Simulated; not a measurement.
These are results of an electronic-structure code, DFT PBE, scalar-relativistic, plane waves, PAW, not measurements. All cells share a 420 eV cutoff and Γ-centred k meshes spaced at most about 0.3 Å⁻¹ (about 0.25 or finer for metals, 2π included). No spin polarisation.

Temperature and zero-point effects are left out.

Question: Which of these relaxed structures of Si₄Cl is the lowest in energy?
A.

```
Si Cl
1.0
     3.38343    0.00000    0.00000
     0.00000    3.38343    0.00000
     0.00000    0.00000    9.79431
Si Cl
4 1
Cartesian
  1.6917 1.6917 4.8972
  1.6917 1.6917 0.0000
  1.6917 1.6917 7.2075
  1.6917 1.6917 2.5869
  0.0000 0.0000 0.0000
```

B.

```
Si Cl
1.0
    -2.35531    2.35531    5.15605
     2.35531   -2.35531    5.15605
     2.35531    2.35531   -5.15605
Si Cl
4 1
Direct
  0.37619 0.37619 0.00000
  0.62381 0.62381 0.00000
  0.50000 0.00000 0.50000
  0.00000 0.50000 0.50000
  0.00000 0.00000 0.00000
```

Answer: B. The other, A, lies 290 meV/atom higher. Forms: B I4/mmm; A P4/mmm. Counting Si atoms around Cl (those within 1.25 times the shortest such distance or 1.15 times the sum of covalent radii): B has Cl 4; A has Cl 4. A holds Si–Si units of three or more atoms (shortest 2.31 Å); in B the shortest Si–Si distance is 2.55 Å, near bonding range too. Both come from invented guesses. Shaken at random and relaxed again, B falls into a cell with space group P-1 (No. 2), 0.58 eV/atom lower and the lowest form computed, so it is a saddle point or a shallow minimum. Even the lowest of the cells shown lies +0.64 eV/atom against the elements.

Weakly bound directions are ill-defined at this level, which has no dispersion term (I4/mmm), and this can change margins and order among such cells. Cells without such a test can be saddle points. Some candidate types were left out of the draw beforehand, so a known form may be missing.
